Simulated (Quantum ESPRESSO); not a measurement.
A calculation with Quantum ESPRESSO 7.5 of ZnSb (ASE script, structure typed inline):

File run.py:

```python
import numpy as np
from ase.calculators.espresso import Espresso, EspressoProfile
from ase import Atoms

atoms = Atoms(['Zn', 'Zn', 'Sb', 'Sb'],
              cell=[[4.73035872, 0.0, 0.0], [-2.36517936, 4.09661082, 0.0], [0.0, 0.0, 5.27430937]],
              scaled_positions=[[0.33333333, 0.66666667, 0.36739241], [0.66666667, 0.33333333, 0.86739241], [0.0, 0.0, 0.75820907], [0.0, 0.0, 0.25820907]],
              pbc=True)

input_data = {
    'control': {'calculation': 'scf', 'prefix': 'pwscf', 'outdir': './tmp', 'tprnfor': True, 'tstress': True, 'disk_io': 'nowf'},
    'system': {'ecutwfc': 55.0, 'ecutrho': 440.0, 'nbnd': 46, 'occupations': 'smearing', 'smearing': 'fd', 'degauss': 0.00367493},
    'electrons': {'conv_thr': 8e-10, 'electron_maxstep': 120, 'mixing_beta': 0.5},
}
pseudopotentials = {'Sb': 'sb_pbe_v1.4.uspp.F.UPF', 'Zn': 'Zn_pbe_v1.uspp.F.UPF'}
profile = EspressoProfile(command='pw.x', pseudo_dir='pseudo')
dft = Espresso(profile=profile, input_data=input_data, pseudopotentials=pseudopotentials, kpts=(7, 7, 5), koffset=(0, 0, 0))
atoms.calc = dft

print(f'energy {atoms.get_potential_energy():.8f} eV')
print('forces (eV/A)')
print(np.round(atoms.get_forces(), 6))
print('stress (eV/A^3, Voigt)')
print(np.round(atoms.get_stress(), 8))
print(f'Fermi level {dft.get_fermi_level():.4f} eV')
```

Potentials or basis: SSSP 1.3 efficiency PBE.

Launch:

```bash
$ OMP_NUM_THREADS=1 python run.py
```

The cell was built by a generator and needn't be a form met in nature.

Problem. Write the same calculation in another form: native input, structure typed inline.

Solution. As run:

Contents of pw.in:

```
&CONTROL
  calculation = 'scf'
  prefix = 'pwscf'
  outdir = './tmp'
  pseudo_dir = './pseudo'
  tprnfor = .true.
  tstress = .true.
  disk_io = 'nowf'
/
&SYSTEM
  ibrav = 0
  nat = 4
  ntyp = 2
  ecutwfc = 55
  ecutrho = 440
  nbnd = 46
  occupations = 'smearing'
  smearing = 'fd'
  degauss = 0.00367493
/
&ELECTRONS
  conv_thr = 8d-10
  electron_maxstep = 120
  mixing_beta = 0.5
/
ATOMIC_SPECIES
Zn    65.3800 Zn_pbe_v1.uspp.F.UPF
Sb   121.7600 sb_pbe_v1.4.uspp.F.UPF
CELL_PARAMETERS angstrom
   4.7303587200    0.0000000000    0.0000000000
  -2.3651793600    4.0966108200    0.0000000000
   0.0000000000    0.0000000000    5.2743093700
ATOMIC_POSITIONS crystal
Zn     0.3333333300    0.6666666700    0.3673924100
Zn     0.6666666700    0.3333333300    0.8673924100
Sb     0.0000000000    0.0000000000    0.7582090700
Sb     0.0000000000    0.0000000000    0.2582090700
K_POINTS automatic
7 7 5 0 0 0
```

Potentials or basis: SSSP 1.3 efficiency PBE.

The run is started by

```bash
$ OMP_NUM_THREADS=1 pw.x -in pw.in > pw.out
```

Both were run:

|  | ASE script, structure typed inline | native input, structure typed inline |
| --- | --- | --- |
| Pressure | 8.1 GPa | 8.1 GPa |
| Largest force | 0.226 eV/Å | 0.226 eV/Å |
| Band gap on the k mesh | none (metal or under the smearing width) | none (metal or under the smearing width) |

Keys that steer only the numerical path or the files written may differ.

Run times: of two timed runs behind this (PBE single point; inputs of 4 atoms), the shorter took 2.1 min of wall time and the longer 2.5 min, on one thread of Intel Xeon Platinum 8488C (Sapphire Rapids). The hosts were shared with other jobs.
